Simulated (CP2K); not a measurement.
Crystal: TaN.

```
CELL_PARAMETERS angstrom
3.52301 0.00000 0.00000
1.76150 3.05102 0.00000
1.76150 1.01701 2.87653
ATOMIC_POSITIONS crystal
Ta 0.00000 0.00000 0.00000
N 0.25000 0.25000 0.25000
```

The cell comes from a database or a generator and needn't be the stable form of this composition.

Base run:

| Item | Value |
| --- | --- |
| Program | CP2K 2026.2 |
| Functional | OLYP |
| Potentials or basis | POTENTIAL_UZH Ta GTH-PBE-q13, N GTH-PBE-q5; TZVP-MOLOPT-PBE-GTH basis |
| Density cutoff | 9184 eV |
| k mesh | 9 × 9 × 9 |
| Occupations | fermi-dirac, width 0.05 eV |
| Spin | no spin polarisation |

Its results: band gap on the k mesh none (metal or under the smearing width); pressure -29.7 GPa.

The run is repeated on the same cell with these changes: functional from OLYP to BLYP. What comes out?

Band gap on the k mesh none (metal or under the smearing width); pressure -21.0 GPa.

Caveats: the potentials were made for another functional, which shifts forces and pressure; the basis of atomic orbitals isn't converged, which shifts pressures, moduli and gaps; the pressure on the cell as given is tens of GPa (some runs).

Not every run made on this cell is shown here.

Wall times with 2 atoms in the input: OLYP single point, 88 s; BLYP single point, 92 s. They ran on one thread of Arm Neoverse V1. Launch command: `OMP_NUM_THREADS=1 cp2k.psmp -i tan_scf.inp -o tan_scf.out`. This isn't a like-for-like benchmark. The hosts were shared, so the times are rough.
